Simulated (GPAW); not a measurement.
**PtS in GPAW: convergence with k mesh**

Crystal: PtS.

```
CELL_PARAMETERS angstrom
0.00000 2.89541 2.89541
2.89541 0.00000 2.89541
2.89541 2.89541 0.00000
ATOMIC_POSITIONS crystal
Pt 0.00000 0.00000 0.00000
S 0.25000 0.25000 0.25000
```

The cell comes from a database or a generator and needn't be the stable form of this composition.

| Property | Result |
| --- | --- |
| Program | GPAW 26.7.0 |
| Task | convergence study |
| Functional | LDA |
| Potentials or basis | the program's PAW data sets (release 1.2.1) made for this functional |
| Cutoff | 600 eV |
| Basis | pw |
| k mesh | 2 × 2 × 2 |
| Occupations | fermi-dirac, width 0.05 eV |
| Spin | no spin polarisation |

These are the settings of the first run; the series varies k mesh, with any setting tied to it.

Hardware: 1 thread of Arm Neoverse V2 (shared host).

The values tried are 2 × 2 × 2, 3 × 3 × 3, 4 × 4 × 4, 5 × 5 × 5, 6 × 6 × 6, 7 × 7 × 7, 9 × 9 × 9, 11 × 11 × 11, loosest first. From which on does the energy stay within 1 meV/atom of the tightest run that finished?

From 9 × 9 × 9 on.

```tsv
k mesh	energy less the tightest run, at zero smearing (meV/atom)	pressure (GPa)	SCF cycles	CPU time (s)	peak memory (GiB)
2 × 2 × 2	-41.25	-21.47	10	3	0.14
3 × 3 × 3	-6.87	-19.06	10	3.6	0.14
4 × 4 × 4	12.88	-18.97	10	5.8	0.14
5 × 5 × 5	23.27	-19.15	10	6.9	0.15
6 × 6 × 6	-2.16	-19.36	10	11	0.15
7 × 7 × 7	-5.09	-19.26	10	13	0.15
9 × 9 × 9	0.98	-19.27	10	22	0.17
11 × 11 × 11	0.00	-19.22	10	33	0.19
```

Against the tightest run, the pressure stays within 0.1 GPa from 7 × 7 × 7 on. Meshes of other sizes hit other points, so gaps and Fermi surfaces needn't settle smoothly. The tightest run that finished is the yardstick and may itself not be fully converged.

Caveat, for the tightest run too: so large a pressure means that the cell lies far from this level's equilibrium, or that cutoff or potentials fall short. The run has no spin-orbit coupling, so splittings on Pt are missing.
